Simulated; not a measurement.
BeH₂: the change of phonon entropy with temperature

All results are calculated. Harmonic vibrational free energy, entropy and heat capacity at constant volume, per atom, from the force constants of a q mesh, imaginary modes left out; plane waves with PAW datasets, Gamma-centred k mesh.

Structure of every row (space group P3_121, No. 152):
```
CELL_PARAMETERS angstrom
4.21230 0.00000 0.00000
-2.10610 3.64800 0.00000
0.00000 0.00000 4.57670
ATOMIC_POSITIONS crystal
Be 0.00000 0.47356 0.16667
Be 0.52644 0.52644 0.50000
Be 0.47356 0.00000 0.83333
H 0.88345 0.61473 0.40075
H 0.26872 0.38527 0.26591
H 0.73128 0.11655 0.06742
H 0.11655 0.73128 0.93258
H 0.38527 0.26872 0.73409
H 0.61473 0.88345 0.59925
```

Settings of every row: functional PBE; dispersion none; spin none; wave cutoff 420 eV; k mesh 6x6x6; occupations fixed; smearing width 0 eV; pressure 0 GPa; phonon method linear response; q mesh 2x2x2.

Limits: coarse q mesh; phonon interpolation lacks quadrupole term; the cell comes from a prototype or a list of computed structures and needn't be the stable phase.

| row | temperature (K) | phonon entropy (kB/atom) | phonon free energy (meV/atom) | phonon heat capacity (kB/atom) |
| --- | --- | --- | --- | --- |
| 1 | 200 | 0.549 | 171.6 | 0.868 |
| 2 | 300 | 0.981 | 165 | 1.268 |
| 3 | 400 | ? | ? | ? |
| 4 | 500 | 1.766 | 141.2 | 1.812 |
| 5 | 600 | 2.114 | 124.4 | 2.006 |
| 6 | 700 | 2.436 | 104.8 | 2.165 |
| 7 | 800 | 2.734 | 82.5 | 2.294 |
| 8 | 900 | 3.01 | 57.8 | 2.399 |
| 9 | 1000 | 3.268 | 30.7 | 2.484 |

Question: what phonon entropy should row 3 give?

Worked fit of phonon entropy. Entropy rises as the heat capacity times the change of ln T, so take t = ln(T / 300 K). The shown rows have t = -0.4055, 0, 0.5108, 0.6931, 0.8473, 0.9808, 1.0986, 1.204. Least squares give phonon entropy = 0.9807 + 1.27563 × t + 0.5198 × t² kB/atom; a straight line predicts inner rows, each left out in turn, worse (root mean square 0.12 against 0.0018 kB/atom). The rows lie off it by 0.000, 0.000, -0.002, -0.001, 0.001, 0.002, 0.001, -0.002. The slope at t = 0, 1.28 kB/atom, estimates the heat capacity at 300 K. The withheld row has t = 0.2877, so the fit gives 0.9807 + 1.27563 × (0.2877) + 0.5198 × (0.2877)² = 1.391 kB/atom.

The calculation gave 1.389 kB/atom. The fit lies 0.002 kB/atom (0.074 % of the column's range) above it; its largest miss of a shown row is 0.002 kB/atom.

The other values of row 3: phonon free energy 154.8 meV/atom; phonon heat capacity 1.571 kB/atom.

Run time: the PBE phonon run behind this needed 3.8 min of wall time on one thread of Intel Xeon Platinum 8488C (Sapphire Rapids), with a peak memory of 0.77 GiB. Launch command: `dft run input.yaml --threads 1 --pin off --max-ram 2560MiB --backend cpu --events-out ev --progress --plain --runs-dir out`. The host was shared with other jobs. The program was a development build.
